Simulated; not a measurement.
## Structures of SrHf₃: which is lowest?

Plane-wave DFT with scalar-relativistic PAW potentials, cutoff 420 eV, Γ-centred meshes chosen by cell and gap, Gaussian smearing with energies taken to zero width. Every cell was relaxed (cell and atoms) in a run of its own, within the symmetry of its start. Functional: PBE.

Relaxed structures (starts from databases or built by putting these elements on another compound's sites):
A. Pm-3m, 4 atoms in the computed cell, a = 4.686 Å; sites (symmetry × multiplicity) Sr m-3m × 1, Hf 4/mm.m × 3; start: built
B. Fm-3m, 4 atoms in the computed cell, a = 7.436 Å; sites (symmetry × multiplicity) Sr m-3m × 4, Hf -43m × 8 + m-3m × 4; start: built

Task: Rank them by energy. Could pressure change the order?

Result:
| structure | group | E − E(lowest) (meV/atom) | V (Å³/atom) | gap on mesh (eV) |
| --- | --- | --- | --- | --- |
| A | Pm-3m | 0.0 | 25.73 | 0.00 |
| B | Fm-3m | 114 | 25.69 | 0.00 |

A is lowest, 114 meV/atom under B. The two lowest differ in volume by under 3 %, too little for a first-order estimate of what pressure does to that pair (other pairs aren't weighed here); with rigid cells even 3 % in favour of the higher one would need about 24 GPa. Other structures may lie lower than all of these, and vibrations aren't counted.

Spin-orbit coupling is left out, which matters for the bands of heavy elements.

Cost: of two timed runs behind this (PBE cell relaxation; inputs of 4 atoms), the shorter took 41 s of wall time and the longer 1.8 min, on one thread of Arm Neoverse V2. Launch command: `dft run input.yaml --threads 1 --pin off --max-ram 2560MiB --backend cpu --events-out ev --progress --plain --runs-dir out`. The hosts were shared, so the times are rough. The program was a development build.
